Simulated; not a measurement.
Method: DFT PBE, scalar-relativistic, plane waves, PAW. All cells share a 420 eV cutoff and Γ-centred k meshes spaced at most about 0.3 Å⁻¹ (about 0.25 or finer for metals, 2π included). No spin polarisation.

Temperature and zero-point effects are left out.

Question: Which of these relaxed structures of InGaN₂ is the lowest in energy?
A.

```cif
data_structure
_symmetry_space_group_name_H-M 'P-6m2'
_symmetry_Int_Tables_number 187
_cell_length_a 3.1433
_cell_length_b 3.1433
_cell_length_c 6.4321
_cell_angle_alpha 90.000
_cell_angle_beta 90.000
_cell_angle_gamma 120.000
_cell_volume 55.04
loop_
_atom_site_label
_atom_site_type_symbol
_atom_site_symmetry_multiplicity
_atom_site_Wyckoff_symbol
_atom_site_fract_x
_atom_site_fract_y
_atom_site_fract_z
_atom_site_occupancy
In1 In 1 e 0.66667 0.33333 0.00000 1
Ga1 Ga 1 b 0.00000 0.00000 0.50000 1
N1 N 2 i 0.66667 0.33333 0.32756 1
```

B.

```cif
data_structure
_symmetry_space_group_name_H-M 'P3m1'
_symmetry_Int_Tables_number 156
_cell_length_a 3.3961
_cell_length_b 3.3961
_cell_length_c 5.5602
_cell_angle_alpha 90.000
_cell_angle_beta 90.000
_cell_angle_gamma 120.000
_cell_volume 55.54
loop_
_atom_site_label
_atom_site_type_symbol
_atom_site_symmetry_multiplicity
_atom_site_Wyckoff_symbol
_atom_site_fract_x
_atom_site_fract_y
_atom_site_fract_z
_atom_site_occupancy
In1 In 1 a 0.00000 0.00000 0.99777 1
Ga1 Ga 1 c 0.66667 0.33333 0.49553 1
N1 N 1 c 0.66667 0.33333 0.14553 1
N2 N 1 a 0.00000 0.00000 0.60277 1
```

Answer: B. The other, A, lies 0.83 eV/atom higher. Forms: B P3m1; A P-6m2. Counting N atoms around Ga and In (those within 1.25 times the shortest such distance or 1.15 times the sum of covalent radii, 1.27 where that leaves under three): B has In 4, Ga 4; A has In 2, Ga 6. Origin: A, invented; B, reached from a Materials Project cell. Shaken at random and relaxed again, B came back. The lowest form computed isn't among them: it has the chalcopyrite type, space group I-42d (No. 122), 13.7 Å³/atom and lies 45 meV/atom below the best shown.

Cells without such a test can be saddle points. Some types were kept out of the candidates beforehand, so the set may lack a known form.
